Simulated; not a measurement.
What a trial cell of SrW3 relaxes into

All numbers below come from an electronic-structure code, DFT PBE, scalar-relativistic, plane waves, PAW. Cutoff 420 eV, Γ-centred k mesh, Gaussian smearing, no spin polarisation in the final step.

The start puts SrW3 on the ReO3 structure type (Pm-3m, No. 221), with Sr in place of Re, W in place of O, at a guessed volume.

```xyz
4
Lattice="4.6700 0.0000 0.0000 0.0000 4.6700 0.0000 0.0000 0.0000 4.6700" Properties=species:S:1:pos:R:3 pbc="T T T"
Sr    0.0000    0.0000    0.0000
W     2.3350    0.0000    0.0000
W     0.0000    2.3350    0.0000
W     0.0000    0.0000    2.3350
```

Cell and atoms relax at zero pressure; the relaxation can't lower the symmetry of the start. After a coarse first stage the cell is made exact in the group found at 0.06 Å.

Energies over the elements count from the elements' standard structures at the same level, with no empirical corrections.

(1) Which crystal results?

(2) What are its volume, energy, density and gap?

## Answers

(1) It keeps Pm-3m (No. 221). The result has the ReO3 structure. Conventional cell: a = 4.815 Å. Sr has 6 W at 2.41 Å; around W lie 2 Sr at 2.41 Å.

```
Sr W
1.0
     4.81486    0.00000    0.00000
     0.00000    4.81486    0.00000
     0.00000    0.00000    4.81486
Sr W
1 3
Direct
  0.00000 0.00000 0.00000
  0.50000 0.00000 0.00000
  0.00000 0.50000 0.00000
  0.00000 0.00000 0.50000
```

(2) The volume per atom is 27.91 Å³. The density is 9.51 g/cm³ and the energy over the elements is 5.06 eV/atom. The gap on the 10×10×10 mesh is 0 eV (a metal).

The final run used a 10×10×10 mesh on its 4-atom cell and 0.10 eV smearing. The k mesh leaves about 4 meV/atom of noise in metals. Spin–orbit coupling is left out. Symmetry constrained the relaxation, so the result can be a saddle point.

Cost: 3 runs of about 0.8 core-minutes in all, on Arm Neoverse V2 (shared hosts).